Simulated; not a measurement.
Level of theory: DFT PBE, scalar-relativistic, plane waves, PAW. Settings: cutoff 420 eV, Γ-centred meshes spaced at most about 0.3 Å⁻¹, and about 0.25 Å⁻¹ or finer for metals (2π included), Gaussian smearing. No spin polarisation.

Temperature and zero-point effects are left out.

Two relaxed structures of LuSc2N3:

A.

Space group R-3m:H (No. 166). a = 5.904 Å, b = 5.904 Å, c = 9.405 Å, α = 90.00°, β = 90.00°, γ = 120.00°
```json
{"atom": "Lu", "site": "3b", "symmetry": "-3m", "x": "0.3333", "y": "0.6667", "z": "0.1667"}
{"atom": "Sc", "site": "6c", "symmetry": "3m", "x": "0.3333", "y": "0.6667", "z": "0.8727"}
{"atom": "N", "site": "9e", "symmetry": ".2/m", "x": "0.0000", "y": "0.5000", "z": "0.0000"}
```

B.

Space group P4/mmm (No. 123). a = 4.309 Å, b = 4.309 Å, c = 5.718 Å, α = 90.00°, β = 90.00°, γ = 90.00°
| atom | site | symmetry | x | y | z |
| --- | --- | --- | --- | --- | --- |
| Lu | 1c | 4/mmm | 0.5000 | 0.5000 | 0.0000 |
| Sc | 2e | mmm. | 0.0000 | 0.5000 | 0.5000 |
| N | 2h | 4mm | 0.5000 | 0.5000 | 0.6259 |
| N | 1b | 4/mmm | 0.0000 | 0.0000 | 0.5000 |

Question: Which would you expect to be lower, and how large is the difference?

Answer: A is lower, by 86 meV/atom. A has space group R-3m (No. 166), 15.8 Å³/atom and no gap on its mesh; B has space group P4/mmm (No. 123), 17.7 Å³/atom and no gap. Counting N atoms around Lu and Sc (those within 1.25 times the shortest such distance or 1.15 times the sum of covalent radii), A has Lu 6, Sc 3 and B has Lu 2, Sc 6. B holds N–N pairs (shortest 1.44 Å); in A the shortest N–N distance is 2.95 Å. The denser one is the lower, and pressure would at first widen the difference. In A, around Lu lie 6 N at 2.32 Å, 2 Sc at 2.76 Å and 6 Sc at 3.43 Å; Sc is surrounded by 3 N at 2.08 Å, 1 Lu at 2.76 Å and 3 Lu at 3.43 Å; around N lie 2 Sc at 2.08 Å and 2 Lu at 2.32 Å. In B, around Lu lie 2 N at 2.14 Å, 2 N at 3.58 Å and 8 Sc at 3.58 Å; around Sc lie 6 N at 2.15–2.27 Å, 4 Sc at 3.05 Å and 4 Lu at 3.58 Å; N on a site of symmetry 4mm is surrounded by 1 N at 1.44 Å, 1 Lu at 2.14 Å and 4 Sc at 2.27 Å; 1 more site not described. Both come from invented guesses.

Cells relaxed within their symmetry can be saddle points.
